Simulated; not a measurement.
# Cd2TeSe: a single-point run

Wanted: a converged single-point run for Cd2TeSe, and a check of what comes out. The structure is shown as the input types it. The cell is built on a prototype (ordering on zincblende) and needn't be the phase found in nature.

Program: an electronic-structure code. Level of theory: density functional or hybrid calculation with the settings of its input, plane waves. These are calculated values, not measurements.

5 further runs of the same task are left out: 2 for a known fault of the program, 3 that didn't finish.

## (1) Starting point

It takes space group R3m (No. 160, trigonal). The conventional cell has a = 4.491 Å, b = 4.491 Å, c = 21.990 Å, α = 90.00°, β = 90.00°, γ = 120.00°. Se (site symmetry 3m) has 4 Cd at 2.65 to 2.71 Å as nearest neighbours. Around Te (site symmetry 3m) lie 4 Cd at 2.80 to 2.84 Å. Around Cd (site symmetry 3m) lie 3 Se at 2.71 Å and 1 Te at 2.84 Å. Cd (site symmetry 3m) is surrounded by 1 Se at 2.65 Å and 3 Te at 2.80 Å.

As a file:

```cif
data_structure
_symmetry_space_group_name_H-M 'R3m:H'
_symmetry_Int_Tables_number 160
_cell_length_a 4.4906
_cell_length_b 4.4906
_cell_length_c 21.9902
_cell_angle_alpha 90.000
_cell_angle_beta 90.000
_cell_angle_gamma 120.000
_cell_volume 384.04
loop_
_atom_site_label
_atom_site_type_symbol
_atom_site_symmetry_multiplicity
_atom_site_Wyckoff_symbol
_atom_site_fract_x
_atom_site_fract_y
_atom_site_fract_z
_atom_site_occupancy
Se1 Se 3 a 0.66667 0.33333 0.33240 1
Te1 Te 3 a 0.33333 0.66667 0.16773 1
Cd1 Cd 3 a 0.33333 0.66667 0.29680 1
Cd2 Cd 3 a 0.00000 0.00000 0.11974 1
```

## (2) Input and run

The input, input.yaml:

```yaml
crystal:
  lattice:
    - [2.2453169404, 1.2963343399, 7.3300525333]
    - [-2.2453169404, 1.2963343399, 7.3300525333]
    - [0.0, -2.5926686799, 7.3300525333]
  atoms:
    - { symbol: Se, position: [-0.0009298832, -0.0009298832, -0.0009298832] }
    - { symbol: Te, position: [0.5010622535, 0.5010622535, 0.5010622535] }
    - { symbol: Cd, position: [0.6301314978, 0.6301314978, 0.6301314978] }
    - { symbol: Cd, position: [0.1197361319, 0.1197361319, 0.1197361319] }
kpoints:
  mp_grid: { grid: [4, 4, 4] }
hamiltonian:
  xc: { exchange: pbe, correlation: pbe, exx: { coeff: -0.2, omega: 0.1 } }
scf:
  occupations: { method: fixed }
  n_extra_bands: 5
output:
  forces: true
  stress: true
  eigenvalues: true
```

The run is started by

```console
dft run input.yaml --threads 4 --pin off --max-ram 3686MiB --backend cpu --events-out ev --progress --plain --runs-dir out
```

What happens when this is run?

The run ended at the input check. It says: «invalid value for `hamiltonian.xc.exx.coeff`: must be finite and in (0, 1]; got -0.2»

The program checks this value's range before starting, and it fails the check.

What to do: choose a value inside the allowed range.

Cost: the run behind this (4 atoms in its input) lasted 0.01 s of wall time on 4 threads of Arm Neoverse V1. The host was shared with other jobs. The program was a development build.
